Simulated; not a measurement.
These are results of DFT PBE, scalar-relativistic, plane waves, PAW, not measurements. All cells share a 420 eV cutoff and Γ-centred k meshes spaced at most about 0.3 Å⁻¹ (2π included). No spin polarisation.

These are static total energies at zero pressure.

Two relaxed structures of AlGa2Sb3:

A.

```
Al Ga Sb
1.0
     4.39740    0.00000    0.00000
    -2.19870    3.80826    0.00000
     0.00000    0.00000   10.76708
Al Ga Sb
1 2 3
Direct
  0.33333 0.66667 0.41633
  0.00000 0.00000 0.75043
  0.66667 0.33333 0.08298
  0.00000 0.00000 0.99999
  0.33333 0.66667 0.66695
  0.66667 0.33333 0.33333
```

B.

```
Al Ga Sb
1.0
    -2.19870    2.19870    9.32384
     2.19870   -2.19870    9.32384
     2.19870    2.19870   -9.32384
Al Ga Sb
1 2 3
Direct
  0.75000 0.25000 0.50000
  0.41689 0.91689 0.50000
  0.08311 0.58311 0.50000
  0.00000 0.00000 0.00000
  0.66657 0.66657 0.00000
  0.33343 0.33343 0.00000
```

Question: Which arrangement of the elements on these sites is preferred, and by what margin?

Answer: They are level within the accuracy (under 1 meV/atom apart). The two share one framework of sites and differ in which element sits where. A has Al and Ga ordered on zinc blende sites, space group P3m1 (No. 156), 30.1 Å³/atom and a gap of 0.06 eV on its mesh; B has Al and Ga ordered on zinc blende sites, space group I-4m2 (No. 119), 30.0 Å³/atom and a gap of 0.16 eV. Counting Sb atoms around Al and Ga (those within 1.25 times the shortest such distance or 1.15 times the sum of covalent radii, 1.27 where that leaves under three), A and B both have Al 4, Ga 4. In A, Al is surrounded by 4 Sb at 2.69–2.70 Å; around Ga on its first site lie 4 Sb at 2.69 Å; Sb on its first site is surrounded by 4 Ga at 2.69 Å; 3 more sites not described. In B, around Al lie 4 Sb at 2.69 Å; Ga has 4 Sb at 2.69 Å; Sb on a site of symmetry -4m2 has 4 Ga at 2.69 Å; 1 more site not described. Both come from invented guesses. Shaken at random and relaxed again, A came back. Checks on A: no imaginary mode on a 2×2×1 q mesh.

Spin–orbit coupling, which can matter for Sb, is left out. Kohn–Sham gaps at this level usually fall short of measured ones. The missing spin–orbit coupling can work the other way here. Cells without such a test can be saddle points.
